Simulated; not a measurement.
The cell is MgCl2 (fluorite); cell and atoms were relaxed with r2SCAN. The symmetry is Fm-3m (No. 225, cubic); a = 6.333 Å in the conventional setting, 21.16 Å³ an atom. Mg has 8 Cl at 2.74 Å; Cl has 4 Mg at 2.74 Å.

```xyz
3
Lattice="0.0000 3.1664 3.1664 3.1664 0.0000 3.1664 3.1664 3.1664 0.0000" Properties=species:S:1:pos:R:3 pbc="T T T"
Mg    0.0000    0.0000    0.0000
Cl    1.5832    1.5832    1.5832
Cl    4.7496    4.7496    4.7496
```

4 runs of the program on this cell differ in the functional (and in the settings that go with it). Levels are in eV from each run's valence top; v1 is the last filled band, c1 the first empty one.

Run A, mean stress -0.2 GPa (compression positive):
```
point     v2     v1    c1    c2
    Γ  -0.98  -0.98  4.82  7.26
    X  -0.47   0.00  5.11  8.51
    U  -0.98  -0.14  6.09  9.24
    L  -2.30  -2.30  7.22  9.20
```

Run B, mean stress -3.1 GPa (compression positive):
```
point     v2     v1    c1    c2
    Γ  -0.94  -0.94  2.99  5.67
    X  -0.45   0.00  3.51  6.65
    U  -0.94  -0.14  4.43  7.60
    L  -2.22  -2.22  5.41  7.63
```

Run C, mean stress -0.2 GPa (compression positive):
```
point     v2     v1    c1     c2
    Γ  -1.00  -1.00  5.32   7.99
    X  -0.48   0.00  5.80   9.08
    U  -1.00  -0.15  6.76  10.06
    L  -2.36  -2.36  7.81  10.06
```

Run D, mean stress 0.0 GPa (compression positive):
```
point     v2     v1    c1    c2
    Γ  -0.95  -0.95  4.16  6.54
    X  -0.46   0.00  4.42  7.80
    U  -0.95  -0.14  5.38  8.49
    L  -2.23  -2.23  6.48  8.49
```

Q: Match the runs to LDA, r2SCAN, r2SCANh, PBE0.

A: A is r2SCANh, B is LDA, C is PBE0, D is r2SCAN. In order of the gap: LDA 2.99, r2SCAN 4.16, r2SCANh 4.82, PBE0 5.32 eV.

Values at 0 K without nuclear motion; spin polarisation is off, and the phase may be a hypothetical one.

The stress of a hybrid is loosely converged in these runs.

The meshes of the hybrids are coarse, so their gaps aren't converged to the digits shown.

Wall times with 3 atoms in the input: LDA single point, 1 s; PBE band structure, 1.4 s; r2SCAN single point, 2.8 s; PBE relaxation, 5.1 s; r2SCAN relaxation, 5.5 s; PBE0 single point, 48 s; r2SCANh single point, 75 s. They ran on 2 threads of Arm Neoverse V2. Launch command: `dft run input.yaml --threads 2 --pin off --max-ram 2211MiB --backend cpu --events-out ev --progress --plain --runs-dir out`. Each time covers all that its run computed. The hosts were shared with other jobs. The program was a development build.
